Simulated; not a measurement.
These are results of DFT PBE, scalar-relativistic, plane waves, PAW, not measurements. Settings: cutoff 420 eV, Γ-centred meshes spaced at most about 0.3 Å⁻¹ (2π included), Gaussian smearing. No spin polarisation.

Formation energies are uncorrected and refer to the elements' standard structures at the same level. The references include black phosphorus.

All energies are static (0 K, no zero-point motion). The comparison covers the computed candidates alone. Kohn–Sham gaps at this level usually fall short of measured ones. The reference form of P is held partly by dispersion forces, which this level lacks.

A search for Al₃BP₄ gave 7 distinct relaxed structures. Coordination counts P atoms around Al and B (those within 1.25 times the shortest such distance or 1.15 times the sum of covalent radii, 1.27 where that leaves under three; a plus sign parts nearer from farther groups). Cells relaxed within their symmetry can be saddle points.

Question: Which structure of Al₃BP₄ came out lowest?

Answer: The one with Al and B ordered on wurtzite sites, space group Pmn2_1 (No. 31), reached from: a cell proposed by chemical analogy. It has a = 7.431 Å, b = 6.433 Å, c = 6.119 Å, 18.3 Å³/atom, a gap of 1.30 eV on the mesh. Around Al on a site of symmetry m lie 4 P at 2.38–2.43 Å; Al on a site of symmetry 1 has 4 P at 2.35–2.39 Å; B has 4 P at 2.00–2.02 Å; P on a site of symmetry m has 1 B at 2.02 Å and 3 Al at 2.35–2.38 Å; 2 more sites not described. Its energy over the elements is −0.475 eV/atom. A negative formation energy is needed for stability but isn't enough: competing phases decide. An observed structure of this formula, if there is one, may be missing.

```cif
data_structure
_symmetry_space_group_name_H-M 'Pmn2_1'
_symmetry_Int_Tables_number 31
_cell_length_a 7.4313
_cell_length_b 6.4330
_cell_length_c 6.1194
_cell_angle_alpha 90.000
_cell_angle_beta 90.000
_cell_angle_gamma 90.000
_cell_volume 292.54
loop_
_atom_site_label
_atom_site_type_symbol
_atom_site_symmetry_multiplicity
_atom_site_Wyckoff_symbol
_atom_site_fract_x
_atom_site_fract_y
_atom_site_fract_z
_atom_site_occupancy
Al1 Al 2 a 0.50000 0.84648 0.99766 1
Al2 Al 4 b 0.74751 0.67278 0.49896 1
B1 B 2 a 0.00000 0.82881 0.99839 1
P1 P 2 a 0.00000 0.82135 0.32783 1
P2 P 4 b 0.22102 0.68077 0.88772 1
P3 P 2 a 0.50000 0.87863 0.38775 1
```

Question: How much higher is the R3m structure with 18.6 Å³/atom and coordination Al 4, B 1+3 (reached from: a cell proposed by chemical analogy)?

Answer: 96 meV/atom. Its gap on the mesh is 1.11 eV.

Question: How much higher is the P-4m2 structure with 18.4 Å³/atom and coordination Al 4, B 4 (reached from: Al and B ordered on zinc blende sites)?

Answer: 78 meV/atom. Its gap on the mesh is 0.97 eV.

Some candidate types were left out of the draw beforehand, so a known form may be missing.
